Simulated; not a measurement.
## BeZn5Se6 (P31m) at 2 levels of theory

One geometry, relaxed with PBE; plane waves with PAW potentials, scalar-relativistic. No spin polarisation. Gaps are the least over mesh and band path; pressure is positive in compression.

```cif
data_structure
_symmetry_space_group_name_H-M 'P31m'
_symmetry_Int_Tables_number 157
_cell_length_a 6.8904
_cell_length_b 6.8904
_cell_length_c 6.5393
_cell_angle_alpha 90.000
_cell_angle_beta 90.000
_cell_angle_gamma 120.000
_cell_volume 268.88
loop_
_atom_site_label
_atom_site_type_symbol
_atom_site_symmetry_multiplicity
_atom_site_Wyckoff_symbol
_atom_site_fract_x
_atom_site_fract_y
_atom_site_fract_z
_atom_site_occupancy
Be1 Be 1 a 0.00000 0.00000 0.00300 1
Zn1 Zn 2 b 0.66667 0.33333 0.00511 1
Zn2 Zn 3 c 0.00000 0.32505 0.50657 1
Se1 Se 2 b 0.66667 0.33333 0.38427 1
Se2 Se 1 a 0.00000 0.00000 0.35031 1
Se3 Se 3 c 0.00000 0.31013 0.88606 1
```

```
level  cutoff (eV)  k mesh  gap (eV)  pressure (GPa)
  PBE          420   6×6×4      1.55             0.0
```

What comes out on the same cell with r2SCAN?

```csv
level,cutoff (eV),k mesh,gap (eV),pressure (GPa)
r2SCAN,500,6×6×4,2.13,-2.0
```

The cell was found from a structure generator's guess, not taken from experiment.

Wall-clock times with 12 atoms in the input, where recorded: PBE cell relaxation, 5.5 min; PBE single point, 11 min; r2SCAN single point, 15 min. They ran on one thread of Intel Xeon at 2.5 GHz (Skylake/Cascade Lake). The times give a sense of scale, and aren't a controlled comparison. The hosts were shared, so the times are rough. The program was a development build.
